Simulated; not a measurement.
Level of theory: DFT PBE, scalar-relativistic, plane waves, PAW. Cutoff 420 eV, Γ-centred 4×10×10 mesh (8-atom cell), Gaussian smearing of 0.02 eV, no spin polarisation.

Formation energies are uncorrected and count from the elements' standard states at the same level.

Question: Suggest a trial structure for an orthorhombic narrow-gap semiconductor that holds S and 2 more elements, with a gap near 0.4 eV, a formation energy near −0.43 eV/atom and a density near 5.7 g/cm³, in a cell of 8 atoms. Its symmetry should be Amm2 (No. 38).

Answer: Sn4Se3S, space group Amm2 (No. 38). Sn on a site of symmetry mm2 has 1 Se at 2.74 Å and 4 Se at 3.02 Å; around Sn on a second site of symmetry mm2 lie 1 S at 2.60 Å and 4 Se at 3.01 Å; Se on a site of symmetry mm2 is surrounded by 1 Sn at 2.74 Å and 4 Sn at 3.07 Å; S has 1 Sn at 2.60 Å and 4 Sn at 2.97 Å; 2 more sites not described.

```
Sn Se S
1.0
     8.51484    0.00000    0.00000
     0.00000    2.12590    5.98383
     0.00000   -2.12590    5.98383
Sn Se S
4 3 1
Direct
  0.00000 0.13100 0.13100
  0.50000 0.12974 0.12974
  0.74081 0.87236 0.87236
  0.25919 0.87236 0.87236
  0.00000 0.35982 0.35982
  0.74907 0.64381 0.64381
  0.25093 0.64381 0.64381
  0.50000 0.34709 0.34709
```

| Property | Result |
| --- | --- |
| Volume per atom | 27.1 Å³ |
| Density | 5.7 g/cm³ |
| Energy over the elements | −0.425 eV/atom |
| Gap on the 4×10×10 mesh of the 8-atom cell | 0.44 eV |

It was reached by relaxing an invented guess, and it needn't be the stable form of this composition. The answer needn't be unique; the calculation gave this one.

No dispersion correction is applied, so the spacing and binding between layers, chains or molecules are poorly described. Kohn–Sham gaps at this level usually fall short of measured ones. The reference forms of S and Se are held partly by dispersion forces, which this level lacks. Symmetry constrained the relaxation, so the result can be a saddle point.

Wall time of the runs with 8 atoms in the input, where recorded: PBE single point, 33 s; PBE cell relaxation (2 runs), 3.3 to 19 min each. They ran on one thread of Intel Xeon at 2.5 GHz (Skylake/Cascade Lake). Launch command: `dft run input.yaml --threads 1 --pin off --max-ram 2560MiB --backend cpu --events-out ev --progress --plain --runs-dir out`. Each time covers all that its run computed. The hosts were shared with other jobs. The program was a development build.
